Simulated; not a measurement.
## What a trial cell of Te2O relaxes into

All numbers below come from DFT PBE, scalar-relativistic, plane waves, PAW. Cutoff 420 eV, Γ-centred k mesh, Gaussian smearing, no spin polarisation in the final step.

The start puts Te2O on the Cu2Sb structure type (P4/nmm, No. 129), with O in place of Sb, Te in place of Cu, at a guessed volume.

```yaml
crystal:
  lattice:
    - [4.46353, 0.00000, 0.00000]
    - [0.00000, 4.46353, 0.00000]
    - [0.00000, 0.00000, 6.81046]
  atoms:
    - { symbol: Te, position: [0.00000, 0.00000, 0.00000] }
    - { symbol: Te, position: [0.50000, 0.50000, 0.00000] }
    - { symbol: Te, position: [0.00000, 0.50000, 0.27000] }
    - { symbol: Te, position: [0.50000, 0.00000, 0.73000] }
    - { symbol: O, position: [0.00000, 0.50000, 0.70000] }
    - { symbol: O, position: [0.50000, 0.00000, 0.30000] }
```

Cell and atoms relax at zero pressure; the relaxation can't lower the symmetry of the start. After a coarse first stage the cell is made exact in the group found at 0.06 Å.

Formation energies are uncorrected and refer to the elements' standard structures at the same level (O₂ as a molecule).

Task: Describe the relaxed structure.

Result: It keeps P4/nmm (No. 129), but not the shape of the type it started on. Conventional cell: a = 6.029 Å, c = 4.423 Å. Around Te on Wyckoff site a (2 atoms of the primitive cell) lie 4 Te at 3.10 Å and 4 O at 3.54 Å (next O at 3.96 Å); around Te on Wyckoff site c (2 atoms of the primitive cell) lie 1 O at 1.86 Å; O has 1 Te at 1.86 Å.

```cif
data_structure
_symmetry_space_group_name_H-M 'P4/nmm:1'
_symmetry_Int_Tables_number 129
_cell_length_a 6.0294
_cell_length_b 6.0294
_cell_length_c 4.4228
_cell_angle_alpha 90.000
_cell_angle_beta 90.000
_cell_angle_gamma 90.000
_cell_volume 160.78
loop_
_atom_site_label
_atom_site_type_symbol
_atom_site_symmetry_multiplicity
_atom_site_Wyckoff_symbol
_atom_site_fract_x
_atom_site_fract_y
_atom_site_fract_z
_atom_site_occupancy
Te1 Te 2 a 0.00000 0.00000 0.00000 1
Te2 Te 2 c 0.00000 0.50000 0.15901 1
O1 O 2 c 0.00000 0.50000 0.57929 1
```

Task: What are its volume, energy, density and gap?

Result: The volume per atom is 26.80 Å³ and the density is 5.60 g/cm³. The energy over the elements is -0.19 eV/atom and the gap on the 6×6×8 mesh is 0 eV (a metal).

The final run used a 6×6×8 mesh on its 6-atom cell and 0.10 eV smearing. For metals, differences of a few meV/atom aren't resolved. Spin–orbit coupling is left out. Symmetry constrained the relaxation, so the result can be a saddle point. The steps took roughly 17 core-minutes in all.